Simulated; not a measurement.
**Be started in the widest void in zincblende AlN, 65 atoms, charge 0**

Computed with an electronic-structure code, DFT, PBEsol, PAW, plane waves.

Command:

```sh
dft run in.yaml --threads 8 --pin off --max-ram 118750MiB --runs-dir r --events-out ev --progress --plain --backend cuda --devices 0, --max-vram 170GiB
```

The input less its lattice and atoms:

```yaml
crystal:
  symmetry: { detect: false }
kpoints:
  mp_grid: { grid: [1, 1, 1], shift: [0.25, 0.25, 0.25] }
hamiltonian:
  xc: pbesol
scf:
  occupations: { method: fermi_dirac, width: 0.01 }
relax:
  f_tol: 0.03
  max_steps: 80
  escape_saddle: false
  adjacent_minimum: "off"
output:
  forces: true
  eigenvalues: true
  populations: true
```

Start:

```xyz
65
Lattice="8.7554 0.0000 0.0000 0.0000 8.7554 0.0000 0.0000 0.0000 8.7554" Properties=species:S:1:pos:R:3 pbc="T T T"
Al    0.0377    8.7478    8.7420
Al    8.7487    0.0060    4.3886
Al    0.0268    4.3989    0.0096
Al    0.0029    4.4188    4.3833
Al    4.3473    0.0268    0.0020
Al    4.3814    0.0191    4.4090
Al    4.4028    4.3719    8.7263
Al    4.3773    4.3822    4.3755
Al    2.1547    2.2161    8.7387
Al    2.1870    2.1712    4.3700
Al    2.2046    6.5523    0.0426
Al    2.1560    6.5710    4.3592
Al    6.5992    2.2072    0.0109
Al    6.6142    2.2059    4.3538
Al    6.5610    6.5865    8.7524
Al    6.6090    6.5756    4.3748
Al    2.1768    0.0355    2.1782
Al    2.2081    8.7410    6.5484
Al    2.2116    4.3321    2.1771
Al    2.2037    4.4113    6.5317
Al    6.5695    0.0078    2.1941
Al    6.5221    8.7503    6.5638
Al    6.5870    4.4048    2.1670
Al    6.6002    4.3649    6.5375
Al    0.0303    2.1904    2.2129
Al    8.7425    2.2113    6.5597
Al    8.7437    6.5586    2.1623
Al    8.7357    6.5755    6.5694
Al    4.3487    2.2276    2.1743
Al    4.4013    2.1950    6.5777
Al    4.3741    6.5574    2.2123
Al    4.4057    6.6053    6.5441
N     1.1078    1.0893    1.1060
N     1.0941    1.0718    5.4831
N     1.0743    5.4221    1.1014
N     1.0748    5.4740    5.4614
N     5.4825    1.0919    1.1172
N     5.4607    1.0985    5.5117
N     5.4945    5.4242    1.0896
N     5.4979    5.4731    5.4652
N     3.2611    3.2709    1.0998
N     3.2551    3.2768    5.4100
N     3.3133    7.6520    1.0556
N     3.3059    7.6293    5.4594
N     7.6754    3.2829    1.0961
N     7.6630    3.2970    5.4649
N     7.6692    7.6209    1.1259
N     7.6874    7.6738    5.4676
N     3.2505    1.0846    3.2866
N     3.2716    1.0958    7.6738
N     3.3037    5.4797    3.2855
N     3.2837    5.4647    7.6883
N     7.6454    1.0988    3.2406
N     7.6652    1.0695    7.6624
N     7.6632    5.4623    3.2525
N     7.6408    5.4589    7.6890
N     1.0838    3.2418    3.2771
N     1.1103    3.2723    7.6451
N     1.0861    7.6479    3.3083
N     1.0851    7.6560    7.6277
N     5.4453    3.3104    3.2935
N     5.4906    3.2814    7.6818
N     5.4665    7.6519    3.2915
N     5.4941    7.6679    7.6865
Be    3.2738    3.2841    3.2821
```

Steps:

| step | energy less the first (eV) | largest force component (eV/Å) |
| --- | --- | --- |
| start | 0.000 | 4.019 |
| 1 | -2.396 | 2.500 |
| 2 | -3.980 | 1.185 |
| 3 | -4.338 | 0.347 |
| 4 | -4.446 | 0.486 |
| 5 | -4.504 | 1.455 |
| 6 | -4.714 | 0.743 |
| 7 | -4.740 | 0.526 |
| 8 | -4.772 | 0.128 |
| 9 | -4.774 | 0.022 |

A structure on the way, about -3.98 eV from the start:

```xyz
65
Lattice="8.7554 0.0000 0.0000 0.0000 8.7554 0.0000 0.0000 0.0000 8.7554" Properties=species:S:1:pos:R:3 pbc="T T T"
Al    0.0035    8.7519    8.7510
Al    8.7294    8.7223    4.3643
Al    8.7443    4.3741    8.7431
Al    8.7459    4.3760    4.3659
Al    4.3610    8.7315    8.7328
Al    4.3669    8.7535    4.3633
Al    4.3826    4.3737    8.7237
Al    4.5437    4.5550    4.5261
Al    2.1837    2.1894    8.7176
Al    2.0753    2.0848    4.4315
Al    2.1998    6.5753    8.7381
Al    2.2004    6.5613    4.3520
Al    6.5922    2.1979    8.7305
Al    6.5676    2.2090    4.3500
Al    6.5713    6.5718    0.0008
Al    6.6243    6.6221    4.3610
Al    2.1929    0.0006    2.1888
Al    2.1875    8.7197    6.5851
Al    2.1295    4.3896    2.0967
Al    2.2045    4.3670    6.5468
Al    6.5854    8.7345    2.1824
Al    6.5628    0.0047    6.5689
Al    6.5579    4.3719    2.1929
Al    6.6305    4.3716    6.6132
Al    8.7407    2.1932    2.1946
Al    8.7208    2.1924    6.5897
Al    8.7309    6.5772    2.1807
Al    0.0040    6.5738    6.5678
Al    4.4140    2.1181    2.0719
Al    4.3738    2.1955    6.5548
Al    4.3579    6.5563    2.2087
Al    4.3777    6.6298    6.6105
N     1.1057    1.0996    1.1021
N     1.0405    1.0369    5.5131
N     1.0622    5.4853    1.0593
N     1.1022    5.4569    5.4494
N     5.5074    1.0515    1.0510
N     5.4588    1.0989    5.4629
N     5.4629    5.4492    1.1012
N     5.5835    5.5752    5.5727
N     3.2774    3.2710    1.1058
N     3.2941    3.2999    5.3100
N     3.2866    7.6502    1.0863
N     3.2899    7.6553    5.4699
N     7.6532    3.2839    1.0946
N     7.6564    3.2834    5.4723
N     7.6687    7.6490    1.0943
N     7.6777    7.6722    5.4859
N     3.2687    1.1782    3.2797
N     3.2860    1.0849    7.6466
N     3.3081    5.3406    3.3003
N     3.2847    5.4679    7.6521
N     7.6474    1.0921    3.2750
N     7.6615    1.0818    7.6657
N     7.6568    5.4659    3.2756
N     7.6803    5.4896    7.6781
N     1.1432    3.2605    3.2759
N     1.0958    3.2784    7.6460
N     1.1003    7.6477    3.2846
N     1.0834    7.6561    7.6623
N     5.3188    3.3044    3.3060
N     5.4756    3.2805    7.6512
N     5.4706    7.6590    3.2780
N     5.5021    7.6743    7.6763
Be    3.3853    3.3430    3.4135
```

End:

```
Al N Be
1.0
     8.75544    0.00000    0.00000
     0.00000    8.75544    0.00000
     0.00000    0.00000    8.75544
Al N Be
32 32 1
Cartesian
  8.7441 8.7411 8.7393
  0.0188 0.0157 4.3500
  0.0187 4.3519 0.0139
  8.6894 4.3609 4.3590
  4.3549 0.0157 0.0140
  4.3637 8.6867 4.3589
  4.3638 4.3609 8.6847
  4.6987 4.6939 4.6932
  2.1562 2.1532 8.6661
  2.1564 2.1537 4.1975
  2.1837 6.5312 8.7397
  2.1875 6.5210 4.3701
  6.5341 2.1807 8.7397
  6.5242 2.1843 4.3703
  6.5740 6.5712 0.0130
  6.6664 6.6635 4.3781
  2.1562 8.6681 2.1514
  2.1837 8.7415 6.5293
  2.1561 4.1994 2.1514
  2.1874 4.3721 6.5192
  6.5340 8.7415 2.1788
  6.5741 0.0147 6.5693
  6.5240 4.3721 2.1825
  6.6666 4.3801 6.6619
  8.6708 2.1532 2.1514
  8.7445 2.1807 6.5294
  8.7445 6.5311 2.1789
  0.0179 6.5712 6.5692
  4.2023 2.1539 2.1519
  4.3751 2.1843 6.5194
  4.3749 6.5211 2.1825
  4.3829 6.6634 6.6615
  1.0827 1.0799 1.0780
  1.1228 1.1199 5.4309
  1.1226 5.4328 1.1179
  1.0625 5.4482 5.4462
  5.4357 1.1199 1.1181
  5.4511 1.0596 5.4463
  5.4511 5.4482 1.0578
  5.7013 5.6982 5.6964
  3.2560 3.2531 0.9045
  3.3828 3.3796 5.3571
  3.2825 7.6103 1.0718
  3.2810 7.6162 5.4757
  7.6132 3.2796 1.0717
  7.6191 3.2781 5.4759
  7.6622 7.6593 1.1013
  7.7226 7.7196 5.4926
  3.2560 0.9070 3.2513
  3.2826 1.0736 7.6085
  3.3827 5.3586 3.3779
  3.2810 5.4776 7.6143
  7.6132 1.0735 3.2777
  7.6622 1.1031 7.6574
  7.6190 5.4776 3.2761
  7.7228 5.4947 7.7178
  0.9092 3.2531 3.2512
  1.0766 3.2796 7.6084
  1.0767 7.6103 3.2777
  1.1061 7.6593 7.6574
  5.3617 3.3794 3.3778
  5.4806 3.2781 7.6143
  5.4804 7.6163 3.2762
  5.4974 7.7196 7.7177
  3.6168 3.6154 3.6128
```

The run converged.

Time: 6.4 s of wall time on one NVIDIA GB200 with 8 processor threads, on a host shared with other runs; peak host memory 1.7 GiB.

(1) How much energy did the relaxation gain, and which atom moved most?

The one k point has no symmetry partners, which can distort the end along one axis.

Answers

(1) 4.77 eV in 9 steps, from a start with small random displacements (neighbours that lie too close to an added atom are first pushed off); atom 65 (Be) moved 0.58 Å, the median atom 0.06 Å (drift of the whole cell removed).
